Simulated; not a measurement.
# How the conductance of Co/graphene/Cu changes with thickness, part 2 of 6

Wanted: T(E), the conductance and its decay constant for Co/graphene/Cu. The lower electrode is Co hcp(0001), the upper one Cu fcc(111); the barrier is graphene sheets (three sheets in the relaxed core). In the first transport cell, after relaxation, the nearest pair of electrode and barrier is Co–C at 2.95 Å, along the normal, too long for a bond, at the lower face and Cu–C at 3.15 Å, along the normal, too long for a bond, at the upper one. A gap without bonds adds to the barrier. Graphene on such metals has a near and a far binding minimum; the relaxation kept the one next to its start, and the other wasn't searched. All share a net of side 2.46 Å, which strains the lower electrode by -1.2 %, the upper one by -4.2 % and the barrier by +0.0 %, against typed lattice constants near PBE's. The first steps treat the bulk electrodes alone.

PBE+D3(BJ) DFT, plane waves, PAW files (the session's first sound run).

So far: Starting point; Layer spacing of the electrode, 2 atoms, electrode Co hcp(0001).

### Step 3. The strained electrode, 3 atoms, electrode Cu fcc(111)

System of this step: Cu. Symmetry: R-3m, No. 166, trigonal system. Conventional cell: a = 2.460 Å, b = 2.460 Å, c = 6.470 Å, α = 90.00°, β = 90.00°, γ = 120.00°. Cu has 12 Cu at 2.46 to 2.58 Å nearest.

The electrode is held to the junction's net and relaxed along the normal; its spacing is used for the ideal lead layers.

input.yaml reads:

```yaml
crystal:
  lattice:
    - [2.46, 0.0, 0.0]
    - [-1.23, 2.1304224933, 0.0]
    - [0.0, 0.0, 6.4704641964]
  atoms:
    - { symbol: Cu, position: [0.0, 0.0, 0.0] }
    - { symbol: Cu, position: [0.3333333333, 0.6666666667, 0.3333333333] }
    - { symbol: Cu, position: [0.6666666667, 0.3333333333, 0.6666666667] }
kpoints:
  mp_grid: { grid: [18, 18, 5] }
scf:
  occupations: { method: fermi_dirac, width: 0.1 }
  max_iter: 150
hamiltonian:
  xc: pbe
  dispersion: d3bj
relax:
  f_tol: 0.01
  max_steps: 40
  cell: { fix: [a, b, angles] }
```

Started as:

```sh
dft run input.yaml --threads 4 --pin off --max-ram 10240MiB --backend cpu --events-out ev --progress --plain --runs-dir out
```

Numbers of over 12 decimals in the logs are rounded to 6 here.

Log:

```text
[...]
Crystal: 3 atoms, lattice volume = 33.911 Å³
Basis set: ecut = 420 eV, 639 PW (Γ), exchange–correlation on 36×36×90 points (8 copies of the dense FFT grid, shifted against one another)
Bands: 35, of which v1, the nominal top of the filled ones, is band 29 counted from 1 (28 counted from 0)
Symmetry: 36 space group operations
[...]
k-points: 165 of 1620
[...]
SCF iter   1: F=—  HF=-19877.239304 eV  |F-HF|=—  |Δ(HF+E_count)|=         —  Δρ=1.02e-3  dr2=1.34e-4  ethr=1.77e-3  ⟨swp⟩=5.2  Hψ=19028  notcnv=0  defer=60
[...]
SCF iter   6: F=-19877.239919 eV  HF=-19877.239919 eV  |F-HF|=2.74e-8  |Δ(HF+E_count)|=   2.21e-8  Δρ=1.06e-5  dr2=3.15e-8  ethr=1.75e-10  ⟨swp⟩=3.1  Hψ=21736  notcnv=0
SCF 1 converged in 6 iterations: F = -19877.239919 eV  dr2 = 3.15e-8
[...]
relax step   1: F+E_penalty+E_count = -19877.23991913 eV  Δ(F+E_penalty+E_count) = +0.000e0 eV  max|allowed force component| = 5.671e-27 eV/Å  Δτ_max = 0.0000 Å  P = +1.194 GPa  Ω = 33.911 Å³  fix = [a, b, alpha, beta, gamma]  reactions: a +6.257, b +6.257 GPa  (6 SCF iters, dr2 threshold 1.00e-7 eV, accepted)
Crystal: 3 atoms, lattice volume = 33.425 Å³
[...]
SCF iter   6: F=-19877.261834 eV  HF=-19877.261834 eV  |F-HF|=1.47e-8  |Δ(HF+E_count)|=   1.62e-7  Δρ=1.32e-5  dr2=5.12e-8  ethr=5.26e-10  ⟨swp⟩=4.0  Hψ=18682  notcnv=0
SCF 2 converged in 6 iterations: F = -19877.261834 eV  dr2 = 5.12e-8
relax step   2: F+E_penalty+E_count = -19877.26183427 eV  Δ(F+E_penalty+E_count) = -2.192e-2 eV  max|allowed force component| = 4.760e-28 eV/Å  Δτ_max = 0.0000 Å  P = +3.330 GPa  Ω = 33.425 Å³  energy of the carried Pulay correction = +3.891e-4 eV  fix = [a, b, alpha, beta, gamma]  reactions: a +7.586, b +7.586 GPa  (6 SCF iters, dr2 threshold 3.00e-7 eV, accepted)
Crystal: 3 atoms, lattice volume = 32.754 Å³
Basis set: ecut = 420 eV, 615 PW (Γ), exchange–correlation on 36×36×90 points (8 copies of the dense FFT grid, shifted against one another)
[...]
SCF iter   6: F=-19877.271811 eV  HF=-19877.271811 eV  |F-HF|=6.02e-9  |Δ(HF+E_count)|=   1.72e-7  Δρ=2.07e-5  dr2=1.11e-7  ethr=5.26e-10  ⟨swp⟩=4.0  Hψ=20189  notcnv=0
SCF 3 converged in 6 iterations: F = -19877.271811 eV  dr2 = 1.11e-7
relax step   3: F+E_penalty+E_count = -19877.27181112 eV  Δ(F+E_penalty+E_count) = -9.977e-3 eV  max|allowed force component| = 8.845e-28 eV/Å  Δτ_max = 0.0000 Å  P = +6.755 GPa  Ω = 32.754 Å³  energy of the carried Pulay correction = +9.385e-4 eV  fix = [a, b, alpha, beta, gamma]  reactions: a +9.706, b +9.706 GPa  (6 SCF iters, dr2 threshold 3.00e-7 eV, accepted)
[...]
relax step   4: F+E_penalty+E_count = -19877.27197108 eV  Δ(F+E_penalty+E_count) = -1.600e-4 eV  max|allowed force component| = 2.680e-27 eV/Å  Δτ_max = 0.0000 Å  P = +6.260 GPa  Ω = 32.844 Å³  energy of the carried Pulay correction = +8.639e-4 eV  fix = [a, b, alpha, beta, gamma]  reactions: a +9.399, b +9.399 GPa  (6 SCF iters, dr2 threshold 3.00e-7 eV, accepted)
[...]
SCF iter   6: F=-19877.270877 eV  HF=-19877.270877 eV  |F-HF|=0.00e0  |Δ(HF+E_count)|=  2.55e-10  Δρ=1.52e-7  dr2=2.98e-12  ethr=1.00e-12  ⟨swp⟩=5.2  Hψ=25500  notcnv=0
SCF 5 converged in 6 iterations: F = -19877.270877 eV  dr2 = 2.98e-12
relax step   5: F+E_penalty+E_count = -19877.27087708 eV  Δ(F+E_penalty+E_count) = +1.094e-3 eV  max|allowed force component| = 7.109e-29 eV/Å  Δτ_max = 0.0000 Å  P = +6.298 GPa  Ω = 32.844 Å³  fix = [a, b, alpha, beta, gamma]  reactions: a +9.423, b +9.423 GPa  stress off target by 4.60e-2 GPa on what of the cell is left free  SCF on the basis re-selected at this cell (its energy is not comparable with the rows above)  (6 SCF iters)
[...]
SCF converged after 6 iterations
Free energy (F): -19877.270877 eV
[...]
Internal energy: -19877.240819 eV  (E = F + TS)
E sigma→0 (E₀):  -19877.255848 eV
Entropy (-TS):   -0.030058 eV (-10.019 meV/atom)
Fermi energy:    18.508566 eV
[...]
--- Stress (GPa, compression-positive) ---
        9.423334      -0.000000       0.000000
        0.000000       9.423334      -0.000000
        0.000000      -0.000000       0.045982
  P = ⅓ Tr σ = 6.2976 GPa (62.976 kbar)
--- Relaxed structure (4 steps of the walk, 4 accepted, 1 SCFs on fresh bases) ---
[...]
cell:  # Å, volume = 32.8438 Å³
    - [2.460000, 0, 0]
    - [-1.230000, 2.130422, 0]
    - [0, 0, 6.266896]
  atoms:
    - { symbol: Cu, position: [0, 0, 0] }
    - { symbol: Cu, position: [0.333333, 0.666667, 0.333333] }
    - { symbol: Cu, position: [0.666667, 0.333333, 0.666667] }
```

The job ended after 11 s (4 threads of Arm Neoverse V1, shared host; peak memory 0.45 GiB).

Step by step:

| step | energy less that of the first step (eV) | largest force component (eV/Å) | pressure (GPa) | volume (Å³) |
| --- | --- | --- | --- | --- |
| 1 | 0.0000 | 0.0000 | 1.19 | 33.91 |
| 2 | -0.0219 | 0.0000 | 3.33 | 33.42 |
| 3 | -0.0319 | 0.0000 | 6.76 | 32.75 |
| 4 | -0.0321 | 0.0000 | 6.26 | 32.84 |
| 5* | -0.0310 | 0.0000 | 6.30 | 32.84 |

Relaxation steps marked * repeat the geometry before them on a plane-wave basis chosen anew for their cell, so energy and pressure can jump there.

Forces are held to the 36 operations that the run works with; a distortion that breaks them can't arise in this run.

```csv
"conventional cell, symmetrised",before,after,change
a (Å),2.460,2.460,-0.0 %
b (Å),2.460,2.460,-0.0 %
c (Å),6.470,6.267,-3.1 %
volume (Å³/atom),11.30,10.95,-3.1 %
```

The relaxed structure:

```xyz
3
Lattice="2.4600 0.0000 0.0000 -1.2300 2.1304 0.0000 0.0000 0.0000 6.2669" Properties=species:S:1:pos:R:3 pbc="T T T"
Cu    0.0000    0.0000    0.0000
Cu    0.0000    1.4203    2.0890
Cu    1.2300    0.7101    4.1779
```

This step gave:

```yaml
free_energy: -19877.2709 eV
fermi_energy: 18.51 eV
pressure: 6.298 GPa
```

### Step 4. Relaxation

System of this step: Co/graphene/Cu. The cell holds 14 atoms: 4 Co, 6 C and 4 Cu. Cell: a = 2.460 Å, b = 2.460 Å, c = 41.066 Å, α = 90.0°, β = 90.0°, γ = 120.0°. Vacuum lies along c.

The starting distances are typed guesses, too rough for a quantity that is exponential in distance. A short slab in vacuum serves: only the barrier and the layers next to it are taken over, and later cells can add or drop layers in the barrier's middle. The dipole correction removes the field that unlike faces would set up across the vacuum. Dispersion is added because the sheets are held by van der Waals forces.

input.yaml reads:

```yaml
crystal:
  lattice:
    - [2.46, 0.0, 0.0]
    - [-1.23, 2.1304224933, 0.0]
    - [0.0, 0.0, 41.0664461241]
  atoms:
    - { symbol: Co, position: [0.33333333, 0.66666667, 0.194806241], spin: 1.7 }
    - { symbol: Co, position: [0.0, 0.0, 0.2442868795], spin: 1.7 }
    - { symbol: Co, position: [0.33333333, 0.66666667, 0.293767518], spin: 1.7 }
    - { symbol: Co, position: [0.0, 0.0, 0.3432481565], spin: 1.7 }
    - { symbol: C, position: [0.0, 0.0, 0.4138654189] }
    - { symbol: C, position: [0.33333333, 0.66666667, 0.4138654189] }
    - { symbol: C, position: [0.0, 0.0, 0.4954405323] }
    - { symbol: C, position: [0.66666667, 0.33333333, 0.4954405323] }
    - { symbol: C, position: [0.0, 0.0, 0.5770156457] }
    - { symbol: C, position: [0.33333333, 0.66666667, 0.5770156457] }
    - { symbol: Cu, position: [0.0, 0.0, 0.6476329081] }
    - { symbol: Cu, position: [0.33333333, 0.66666667, 0.7001531917] }
    - { symbol: Cu, position: [0.66666667, 0.33333333, 0.7526734754] }
    - { symbol: Cu, position: [0.0, 0.0, 0.805193759] }
magnetization:
  spin_polarized: true
kpoints:
  mp_grid: { grid: [12, 12, 1] }
scf:
  occupations: { method: fermi_dirac, width: 0.1 }
  max_iter: 150
hamiltonian:
  xc: pbe
  dispersion: d3bj
efield:
  axis: 3
  dipole_correction: true
relax:
  f_tol: 0.04
  max_steps: 60
output:
  forces: true
```

Log:

```text
[...]
Crystal: 14 atoms, lattice volume = 215.223 Å³
Basis set: ecut = 420 eV, 4031 PW (Γ), exchange–correlation on 36×36×576 points (8 copies of the dense FFT grid, shifted against one another)
Bands: 105, of which v1, the nominal top of the filled ones, is band 84 counted from 1 (83 counted from 0)
Symmetry: 6 space group operations
k-points: 19 of 144 (time reversal used)
[...]
Starting moments: Σ|m| = 6.8 μB on 4 of 14 sites
[...]
SCF iter   1: F=—  HF=-48519.730977 eV  |F-HF|=—  |Δ(HF+E_count)|=         —  Δρ=1.56e-1 (↑1.55e-1 ↓1.56e-1)  dr2=2.65e3  dr2_m=9.79e-2  M=5.919 μB ∫|m|=6.165 μB  β_m=1.00  ethr=3.10e-3  p=-0.000 e·Å  D=-1.14e-6 V/Å  ΔV_dip=0.00 eV  dr2_dipole=2.70e3  V_vac-E_F(+/−)=5.37/5.37 eV  ⟨swp⟩=7.4  Hψ=16331  notcnv=0  defer=78
[...]
efield: sawtooth ramp at fractional position 0.9500 (placed from the atoms, in the widest stretch of the axis that holds none; the zero of the levels goes with the place), width 0.1000; the density the first Hamiltonian is built on has a dipole p = -0.000 e·Å; the dipole correction subtracts the counter field D = -1.14e-6 V/Å, which shifts the + side's vacuum level by +0.00 eV against the − side's; the planar-averaged density in the ramp window peaks in size at 1.3e-5 e/Å³
[...]
spin=Collinear: LDOS preconditioning applied to the charge; magnetization (m = ρ↑ − ρ↓) channel mixes plain (no charge-response kernel on spin).
SCF iter   2: F=—  HF=-48511.655174 eV  |F-HF|=—  |Δ(HF+E_count)|=    8.08e0  Δρ=6.13e-2 (↑6.13e-2 ↓5.34e-2)  dr2=6.85e2  dr2_m=1.39e-1  M=6.119 μB ∫|m|=6.631 μB  β_m=0.34  ethr=3.10e-3  p=-0.005 e·Å  D=-4.19e-3 V/Å  ΔV_dip=0.17 eV  dr2_dipole=6.96e2  V_vac-E_F(+/−)=5.59/5.42 eV  ⟨swp⟩=3.0  Hψ=8917  notcnv=0  defer=192
density mixer auto → msr1: a metal under ldos (density of states about μ 2.80 of a free-electron gas's, 34 screened modes)
SCF iter   3: F=—  HF=-48513.501674 eV  |F-HF|=—  |Δ(HF+E_count)|=    1.85e0  Δρ=6.84e-2 (↑6.84e-2 ↓6.70e-2)  dr2=3.19e2  dr2_m=6.12e-2  M=6.196 μB ∫|m|=6.856 μB  β_m=0.29  ethr=3.10e-3  p=0.012 e·Å  D=9.76e-3 V/Å  ΔV_dip=-0.40 eV  dr2_dipole=2.94e2  V_vac-E_F(+/−)=4.60/5.00 eV  ⟨swp⟩=2.7  Hψ=8000  notcnv=0  defer=274
[...]
SCF iter  15: F=-48512.710381 eV  HF=-48512.710387 eV  |F-HF|=6.02e-6  |Δ(HF+E_count)|=   1.17e-6  Δρ=3.39e-5 (↑1.63e-5 ↓3.39e-5)  dr2=4.90e-6  dr2_m=5.56e-7  M=6.681 μB ∫|m|=7.354 μB  ethr=6.48e-9  p=0.005 e·Å  D=4.22e-3 V/Å  ΔV_dip=-0.17 eV  dr2_dipole=1.94e-6  V_vac-E_F(+/−)=4.90/5.07 eV  ⟨swp⟩=2.5  Hψ=12711  notcnv=0
SCF 1 converged in 15 iterations: F = -48512.710381 eV  dr2 = 4.90e-6
[...]
relax step   1: F+E_penalty+E_count = -48512.71038056 eV  Δ(F+E_penalty+E_count) = +0.000e0 eV  max|allowed force component| = 5.538e-1 eV/Å  Δτ_max = 0.0000 Å  (15 SCF iters, dr2 threshold 4.00e-5 eV, accepted)
[...]
SCF iter   1: F=—  HF=-48513.058221 eV  |F-HF|=—  |Δ(HF+E_count)|=         —  Δρ=1.22e-2 (↑1.21e-2 ↓1.22e-2)  dr2=9.82e-1  dr2_m=9.58e-3  M=6.687 μB ∫|m|=7.346 μB  β_m=1.00  ethr=5.75e-4  p=0.005 e·Å  D=4.22e-3 V/Å  ΔV_dip=-0.17 eV  dr2_dipole=3.73e-4  V_vac-E_F(+/−)=4.89/5.06 eV  ⟨swp⟩=1.2  Hψ=15069  notcnv=0  defer=196
efield: sawtooth ramp at fractional position 0.9500 (handed on by an earlier solve), width 0.1000; the density the first Hamiltonian is built on has a dipole p = 0.005 e·Å; the dipole correction subtracts the counter field D = 4.22e-3 V/Å, which shifts the + side's vacuum level by -0.17 eV against the − side's; the planar-averaged density in the ramp window peaks in size at 2.8e-5 e/Å³
[...]
SCF iter   2: F=—  HF=-48512.819512 eV  |F-HF|=—  |Δ(HF+E_count)|=   2.39e-1  Δρ=6.68e-3 (↑6.68e-3 ↓6.68e-3)  dr2=2.06e-1  dr2_m=2.60e-5  M=6.688 μB ∫|m|=7.345 μB  β_m=0.40  ethr=5.75e-4  p=0.005 e·Å  D=4.18e-3 V/Å  ΔV_dip=-0.17 eV  dr2_dipole=3.01e-2  V_vac-E_F(+/−)=4.87/5.04 eV  ⟨swp⟩=2.1  Hψ=6363  notcnv=0  defer=257
[...]
SCF iter  11: F=-48512.765866 eV  HF=-48512.765870 eV  |F-HF|=3.81e-6  |Δ(HF+E_count)|=   5.17e-9  Δρ=1.89e-5 (↑6.24e-6 ↓1.89e-5)  dr2=2.50e-6  dr2_m=1.44e-7  M=6.669 μB ∫|m|=7.326 μB  ethr=3.69e-9  p=0.005 e·Å  D=3.85e-3 V/Å  ΔV_dip=-0.16 eV  dr2_dipole=1.51e-6  V_vac-E_F(+/−)=4.90/5.06 eV  ⟨swp⟩=2.3  Hψ=10182  notcnv=0
SCF 2 converged in 11 iterations: F = -48512.765866 eV  dr2 = 2.50e-6
relax step   2: F+E_penalty+E_count = -48512.76586571 eV  Δ(F+E_penalty+E_count) = -5.549e-2 eV  max|allowed force component| = 3.547e-1 eV/Å  Δτ_max = 0.1920 Å  (11 SCF iters, dr2 threshold 1.92e-5 eV, accepted)
SCF iter   1: F=—  HF=-48512.856019 eV  |F-HF|=—  |Δ(HF+E_count)|=         —  Δρ=7.05e-3 (↑6.81e-3 ↓7.05e-3)  dr2=3.79e-1  dr2_m=1.07e-2  M=6.686 μB ∫|m|=7.328 μB  β_m=1.00  ethr=1.72e-3  p=0.005 e·Å  D=3.85e-3 V/Å  ΔV_dip=-0.16 eV  dr2_dipole=8.45e-2  V_vac-E_F(+/−)=4.89/5.05 eV  ⟨swp⟩=4.4  Hψ=9010  notcnv=0  defer=275
[...]
SCF iter   9: F=-48512.769240 eV  HF=-48512.769246 eV  |F-HF|=6.23e-6  |Δ(HF+E_count)|=   1.65e-6  Δρ=4.22e-5 (↑4.00e-5 ↓4.22e-5)  dr2=7.11e-6  dr2_m=1.07e-6  M=6.656 μB ∫|m|=7.303 μB  ethr=4.68e-9  p=0.004 e·Å  D=3.62e-3 V/Å  ΔV_dip=-0.15 eV  dr2_dipole=1.56e-8  V_vac-E_F(+/−)=4.89/5.04 eV  ⟨swp⟩=3.2  Hψ=13144  notcnv=0
SCF 3 converged in 9 iterations: F = -48512.769240 eV  dr2 = 7.11e-6
relax step   3: F+E_penalty+E_count = -48512.76924026 eV  Δ(F+E_penalty+E_count) = -3.375e-3 eV  max|allowed force component| = 8.980e-1 eV/Å  Δτ_max = 0.1183 Å  (9 SCF iters, dr2 threshold 7.86e-6 eV, accepted)
[...]
relax step   4: F+E_penalty+E_count = -48512.78573260 eV  Δ(F+E_penalty+E_count) = -1.649e-2 eV  max|allowed force component| = 9.540e-2 eV/Å  Δτ_max = 0.1470 Å  (7 SCF iters, dr2 threshold 1.00e-4 eV, accepted)
[...]
relax step   5: F+E_penalty+E_count = -48512.79269898 eV  Δ(F+E_penalty+E_count) = -6.966e-3 eV  max|allowed force component| = 1.274e-1 eV/Å  Δτ_max = 0.1554 Å  (13 SCF iters, accepted)
SCF iter   1: F=—  HF=-48512.808659 eV  |F-HF|=—  |Δ(HF+E_count)|=         —  Δρ=2.63e-3 (↑2.59e-3 ↓2.63e-3)  dr2=4.92e-2  dr2_m=7.49e-4  M=6.658 μB ∫|m|=7.305 μB  β_m=1.00  ethr=2.70e-4  p=0.004 e·Å  D=3.63e-3 V/Å  ΔV_dip=-0.15 eV  dr2_dipole=1.54e-3  V_vac-E_F(+/−)=4.89/5.04 eV  ⟨swp⟩=3.9  Hψ=7832  notcnv=0  defer=312
[...]
SCF iter  12: F=-48512.795209 eV  HF=-48512.795209 eV  |F-HF|=2.41e-8  |Δ(HF+E_count)|=   9.26e-9  Δρ=2.52e-6 (↑4.34e-7 ↓2.52e-6)  dr2=2.65e-8  dr2_m=2.58e-9  M=6.657 μB ∫|m|=7.303 μB  ethr=4.15e-11  p=0.004 e·Å  D=3.58e-3 V/Å  ΔV_dip=-0.15 eV  dr2_dipole=6.74e-10  V_vac-E_F(+/−)=4.89/5.03 eV  ⟨swp⟩=2.9  Hψ=13382  notcnv=0
SCF 6 converged in 12 iterations: F = -48512.795209 eV  dr2 = 2.65e-8
relax step   6: F+E_penalty+E_count = -48512.79520924 eV  Δ(F+E_penalty+E_count) = -2.510e-3 eV  max|allowed force component| = 2.300e-2 eV/Å  Δτ_max = 0.0295 Å  (12 SCF iters, accepted)
SCF converged after 12 iterations
Magnetization: 6.6568 μB (87.3284 up, 80.6716 down)
Absolute magnetization: 7.3052 μB (∫|ρ↑−ρ↓|, with the PAW one-centre terms)
[...]
Per-site moments (μB) at R_I (Å): [(1.754103, 0.997943), (1.709672, 0.997943), (1.715454, 0.992752), (1.723372, 0.992752), (-0.00724187, 0.585866), (0.00919384, 0.585866), (0.000142464, 0.585866), (-0.000139253, 0.585866), (0.000268586, 0.585866), (-9.690945445592906e-5, 0.585866), (1.1563585864982092e-5, 1.014750), (2.3535674218890862e-7, 1.014750), (-4.701714928908234e-7, 1.014750), (-6.327037838883824e-7, 1.014750)]
Free energy (F): -48512.795209 eV
[...]
Internal energy: -48512.626030 eV  (E = F + TS)
E sigma→0 (E₀):  -48512.710620 eV
Entropy (-TS):   -0.169179 eV (-12.084 meV/atom)
Fermi energy:    7.649829 eV
Dipole field:    D = 0.003610 V/Å  (p = 0.004294 e·Å, saw-weighted, corrected)
Work function:   Φ+ = 4.8875 eV   Φ− = 5.0358 eV
Levels:          The Fermi level and band energies are counted from a zero that moves with the ramp; work functions are not
[...]
--- Forces (eV/Å), atoms counted from 1 ---
  atom   1  Co     0.00000000     0.00000000     0.00106607
  atom   2  Co    -0.00000000     0.00000000     0.02299526
  atom   3  Co    -0.00000000    -0.00000000    -0.02224906
  atom   4  Co     0.00000000    -0.00000000    -0.00343198
  atom   5  C      0.00000000    -0.00000000     0.00492591
  atom   6  C      0.00000000     0.00000000     0.00304051
  atom   7  C      0.00000000     0.00000000    -0.00173534
  atom   8  C      0.00000000    -0.00000000    -0.00324456
  atom   9  C      0.00000000    -0.00000000    -0.00583036
  atom  10  C      0.00000000     0.00000000     0.00019120
  atom  11  Cu     0.00000000    -0.00000000     0.00155098
  atom  12  Cu     0.00000000    -0.00000000     0.00027036
  atom  13  Cu    -0.00000000     0.00000000     0.00112230
  atom  14  Cu     0.00000000     0.00000000     0.00132241
  max |Σ_I F_I| component: 6.29e-6 eV/Å
--- Relaxed structure (6 steps of the walk, 6 accepted, 0 SCFs on fresh bases) ---
  F+E_penalty+E_count = -48512.79520924 eV   max|allowed force component| = 2.300e-2 eV/Å
  atoms:
    - { symbol: Co, position: [0.333333, 0.666667, 0.195499] }
    - { symbol: Co, position: [3.5651238475543646e-17, -3.3042352021841637e-17, 0.243189] }
    - { symbol: Co, position: [0.333333, 0.666667, 0.293243] }
[...]
- { symbol: C, position: [3.532271413786113e-17, -3.3042352021841637e-17, 0.412502] }
    - { symbol: C, position: [0.333333, 0.666667, 0.412499] }
    - { symbol: C, position: [3.5844906474351386e-17, -3.304235202184163e-17, 0.494500] }
    - { symbol: C, position: [0.666667, 0.333333, 0.494494] }
    - { symbol: C, position: [3.561285159451778e-17, -3.3042352021841637e-17, 0.575887] }
    - { symbol: C, position: [0.333333, 0.666667, 0.575878] }
    - { symbol: Cu, position: [4.319029707559648e-17, -3.304235202184164e-17, 0.652637] }
    - { symbol: Cu, position: [0.333333, 0.666667, 0.703637] }
    - { symbol: Cu, position: [0.666667, 0.333333, 0.754304] }
    - { symbol: Cu, position: [3.7486359570173817e-17, -3.3042352021841624e-17, 0.805581] }
```

Wall time 3.2 min (4 threads); peak memory 1.2 GiB.

Relaxation path:

| step | energy less that of the first step (eV) | largest force component (eV/Å) |
| --- | --- | --- |
| 1 | 0.0000 | 0.5538 |
| 2 | -0.0555 | 0.3547 |
| 3 | -0.0589 | 0.8980 |
| 4 | -0.0754 | 0.0954 |
| 5 | -0.0823 | 0.1274 |
| 6 | -0.0848 | 0.0230 |

The run keeps the 6 symmetry operations that it works with, so distortions that break them were not tested.

The atoms that moved most (Å):

```csv
atom,dx,dy,dz,length
Cu11,0.000,0.000,0.205,0.205
Cu12,0.000,0.000,0.143,0.143
Co4,0.000,0.000,-0.111,0.111
Cu13,0.000,0.000,0.067,0.067
C6,0.000,0.000,-0.056,0.056
C5,0.000,0.000,-0.056,0.056
C10,0.000,0.000,-0.047,0.047
C9,0.000,0.000,-0.046,0.046
```

The relaxed structure:

```cif
data_structure
_symmetry_space_group_name_H-M 'P 1'
_symmetry_Int_Tables_number 1
_cell_length_a 2.4600
_cell_length_b 2.4600
_cell_length_c 41.0664
_cell_angle_alpha 90.000
_cell_angle_beta 90.000
_cell_angle_gamma 120.000
_cell_volume 215.22
loop_
_atom_site_label
_atom_site_type_symbol
_atom_site_fract_x
_atom_site_fract_y
_atom_site_fract_z
_atom_site_occupancy
Co1 Co 0.33333 0.66667 0.19550 1
Co2 Co 0.00000 0.00000 0.24319 1
Co3 Co 0.33333 0.66667 0.29324 1
Co4 Co 0.00000 0.00000 0.34055 1
C5 C 0.00000 0.00000 0.41250 1
C6 C 0.33333 0.66667 0.41250 1
C7 C 0.00000 0.00000 0.49450 1
C8 C 0.66667 0.33333 0.49449 1
C9 C 0.00000 0.00000 0.57589 1
C10 C 0.33333 0.66667 0.57588 1
Cu11 Cu 0.00000 0.00000 0.65264 1
Cu12 Cu 0.33333 0.66667 0.70364 1
Cu13 Cu 0.66667 0.33333 0.75430 1
Cu14 Cu 0.00000 0.00000 0.80558 1
```

This step gave:

```yaml
free_energy: -48512.7952 eV
fermi_energy: 7.650 eV
magnetization: 6.657 μB
absolute_magnetization: 7.305 μB
work_function_upper_face: 4.887 eV
work_function_lower_face: 5.036 eV
dipole_moment: 0.004294 e·Å
dipole_field: 0.003610 V/Å
```

The largest force component on a free atom ends at 0.023 eV/Å. The work functions of the outer faces are 5.04 and 4.89 eV.

(Part 2 of 6 ends here.)

[Logs are printed without paths, hosts, clocks, repeated set-up lines and the standing remarks that a program may print on its own settings, such as how far it seeks lower states.]

[Hosts, paths, dates, database ids (printed as entryN), source tags and the programs' standing remarks are cut or masked in the printed files.]
